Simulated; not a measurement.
Theory: DFT PBE, scalar-relativistic, plane waves, PAW. All cells share a 420 eV cutoff and Γ-centred k meshes spaced at most about 0.3 Å⁻¹ (about 0.25 or finer for metals, 2π included). No spin polarisation.

These are static total energies at zero pressure.

**Question.** Which of these relaxed structures of Sc₂Ga₄N is the lowest in energy?
A.

```cif
data_structure
_symmetry_space_group_name_H-M 'P-3m1'
_symmetry_Int_Tables_number 164
_cell_length_a 3.2252
_cell_length_b 3.2252
_cell_length_c 13.1743
_cell_angle_alpha 90.000
_cell_angle_beta 90.000
_cell_angle_gamma 120.000
_cell_volume 118.68
loop_
_atom_site_label
_atom_site_type_symbol
_atom_site_symmetry_multiplicity
_atom_site_Wyckoff_symbol
_atom_site_fract_x
_atom_site_fract_y
_atom_site_fract_z
_atom_site_occupancy
Sc1 Sc 2 d 0.66667 0.33333 0.90807 1
Ga1 Ga 2 c 0.00000 0.00000 0.73222 1
Ga2 Ga 2 d 0.66667 0.33333 0.57841 1
N1 N 1 a 0.00000 0.00000 0.00000 1
```

B.

```cif
data_structure
_symmetry_space_group_name_H-M 'P-3m1'
_symmetry_Int_Tables_number 164
_cell_length_a 3.2507
_cell_length_b 3.2507
_cell_length_c 25.8727
_cell_angle_alpha 90.000
_cell_angle_beta 90.000
_cell_angle_gamma 120.000
_cell_volume 236.77
loop_
_atom_site_label
_atom_site_type_symbol
_atom_site_symmetry_multiplicity
_atom_site_Wyckoff_symbol
_atom_site_fract_x
_atom_site_fract_y
_atom_site_fract_z
_atom_site_occupancy
Sc1 Sc 2 d 0.66667 0.33333 0.45383 1
Sc2 Sc 2 d 0.66667 0.33333 0.04642 1
Ga1 Ga 2 c 0.00000 0.00000 0.28834 1
Ga2 Ga 2 d 0.66667 0.33333 0.20948 1
Ga3 Ga 2 d 0.33333 0.66667 0.13387 1
Ga4 Ga 2 d 0.33333 0.66667 0.36539 1
N1 N 1 b 0.00000 0.00000 0.50000 1
N2 N 1 a 0.00000 0.00000 0.00000 1
```

C.

```cif
data_structure
_symmetry_space_group_name_H-M 'R-3m:H'
_symmetry_Int_Tables_number 166
_cell_length_a 3.2301
_cell_length_b 3.2301
_cell_length_c 39.9404
_cell_angle_alpha 90.000
_cell_angle_beta 90.000
_cell_angle_gamma 120.000
_cell_volume 360.89
loop_
_atom_site_label
_atom_site_type_symbol
_atom_site_symmetry_multiplicity
_atom_site_Wyckoff_symbol
_atom_site_fract_x
_atom_site_fract_y
_atom_site_fract_z
_atom_site_occupancy
Sc1 Sc 6 c 0.33333 0.66667 0.30308 1
Ga1 Ga 6 c 0.00000 0.00000 0.19292 1
Ga2 Ga 6 c 0.66667 0.33333 0.24478 1
N1 N 3 a 0.00000 0.00000 0.00000 1
```

**Answer.** B. The next of these, A, lies 34 meV/atom higher. Forms: B P-3m1; A P-3m1; C R-3m. Counting Ga or Sc atoms around N (for each partner element, those within 1.25 times its shortest distance or 1.15 times the sum of covalent radii, where it is the nearest in units of that sum or under 1.3): B has N 6; A has N 6; C has N 6. Origin: A and C, invented; B, invented, then shaken at random and relaxed again.

A magnetic state wasn't ruled out in cells without spin, among them P-3m1 at 17.0 Å³/atom, R-3m. Cells relaxed within their symmetry can be saddle points. Some types were kept out of the candidates beforehand, so the set may lack a known form.
